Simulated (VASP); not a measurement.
Here is a VASP 6.6.1 calculation.

INCAR

```
PREC = Accurate
ENCUT = 600
EDIFF = 1E-7
ISMEAR = 0
SIGMA = 0.03
LREAL = F
LASPH = T
NELM = 80
ALGO = Normal
ISIF = 3
LWAVE = F
LCHARG = F
GGA = PE
IBRION = 2
NSW = 90
EDIFFG = -0.005
PSTRESS = 22.5
KPAR = 2
```

KPOINTS

```
regular mesh
0
Gamma
  9 9 3
```

POSCAR

```
HgSe                                    
1.0
    4.3002252488     -0.0000000000      0.0000000000
   -2.1501126244      3.7241043197      0.0000000000
   -0.0000000000      0.0000000000      9.7524921468
  Hg              Se            
     3     3
Direct
     0.6757371197339715    0.0000000000000000    0.3333333300000021
     0.9999999999975706    0.6757371197291132    0.6666666699999979
     0.3242628802684577    0.3242628802708870    0.0000000000000000
     0.5276816718620334    0.0000000000000000    0.8333333300000021
     0.0000000000011834    0.5276816718644004    0.1666666699999979
     0.4723183281367832    0.4723183281355998    0.5000000000000000
```

Potentials or basis: VASP PAW PBE potentials, release 64 (Hg, Se).

Launch:

```console
$ cat potpaw_PBE.64/Hg/POTCAR potpaw_PBE.64/Se/POTCAR > POTCAR
$ mpirun -np 2 vasp_std > vasp.out
```

Predict the relaxed cell.

a = 4.295 Å, b = 4.295 Å, c = 9.777 Å, α = 90.00°, β = 90.00°, γ = 120.00°.

Predict the space group after relaxing (to 0.05 Å).

P3_121 (No. 152).

What does it give for the relaxed volume?

26.03 Å³/atom.

What does it give for the band gap on the k mesh?

0.61 eV, indirect (least direct gap 0.67 eV).

Forces on the atoms (eV/Å):
```
Hg   0.003  0.000  0.000
Hg  -0.002  0.003  0.000
Hg  -0.002 -0.003  0.000
Se   0.001  0.000  0.000
Se   0.000  0.000  0.000
Se   0.000  0.000  0.000
```

Caveat: the cell is relaxed towards a set pressure, so the enthalpy falls and the energy may rise; spin-orbit coupling is left out, which moves the levels of the heavy elements; an odd mesh through Γ misses points on the zone boundary, where band edges often lie. A hybrid or GW would open this gap; PBE tends to underestimate it.

Run time: the PBE cell relaxation behind this (6 atoms in its input) took 3.1 min (wall time) on 2 MPI ranks of Intel Xeon 6975P-C (Granite Rapids). The host was shared with other jobs, which can slow a run.
